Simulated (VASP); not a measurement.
BaCoO2:

```xyz
4
Lattice="3.9133 0.0000 0.0000 -1.9567 3.3890 0.0000 0.0000 0.0000 4.9318" Properties=species:S:1:pos:R:3 pbc="T T T"
Ba    0.0000    0.0000    2.4659
Co    0.0000    0.0000    0.0000
O     0.0000    2.2593    0.0000
O     1.9567    1.1297    0.0000
```

The cell was built by a generator and needn't be a form met in nature.

```yaml
Program: VASP 6.6.1
Task: relaxation of cell and atoms
Functional: PBE
Potentials_or_basis: VASP PAW PBE potentials, release 64 (Ba_sv, Co, O)
Cutoff: 600 eV
k_mesh: 8 × 8 × 6
Occupations: gaussian, width 0.05 eV
Spin: collinear spin, ferromagnetic start
Starting_moments: "[0.0, 2.0, 0.0, 0.0] μB"
```

At the start: pressure -4.7 GPa; volume 16.35 Å³/atom.

How do energy, volume and symmetry change on relaxing?

Over 10 steps the energy falls by 29.0 meV/atom and the volume is 15.28 Å³/atom (-6.6 %); space group P6/mmm (No. 191, to 0.05 Å); moment 0.17 μB per cell.

The path:
```csv
step,energy change (eV),largest force (eV/Å),pressure (GPa),volume (Å³)
1,0.0000,0.0000,-4.68,65.41
2,-0.1076,0.0000,0.40,60.97
3,-0.1082,0.0000,0.98,60.62
4,-0.1082,0.0000,0.84,60.72
5,-0.1152,0.0000,-0.14,61.20
6,-0.1154,0.0000,-0.32,61.29
7,-0.1152,0.0000,-0.57,61.48
8,-0.1155,0.0000,-0.38,61.34
9,-0.1159,0.0000,0.07,61.06
10,-0.1159,0.0000,-0.01,61.11
```

Final structure:
```cif
data_structure
_symmetry_space_group_name_H-M 'P 1'
_symmetry_Int_Tables_number 1
_cell_length_a 3.7515
_cell_length_b 3.7515
_cell_length_c 5.0137
_cell_angle_alpha 90.000
_cell_angle_beta 90.000
_cell_angle_gamma 120.000
_cell_volume 61.11
loop_
_atom_site_label
_atom_site_type_symbol
_atom_site_fract_x
_atom_site_fract_y
_atom_site_fract_z
_atom_site_occupancy
Ba1 Ba 0.00000 0.00000 0.50000 1
Co1 Co 0.00000 0.00000 0.00000 1
O1 O 0.33333 0.66667 0.00000 1
O2 O 0.66667 0.33333 0.00000 1
```

Cost: the PBE cell relaxation behind this (4 atoms in its input) took 16 min of wall time on one MPI rank of Intel Xeon 6975P-C (Granite Rapids). Launch command: `mpirun -np 1 vasp_std > vasp.out`. The host was shared, so the time is rough.
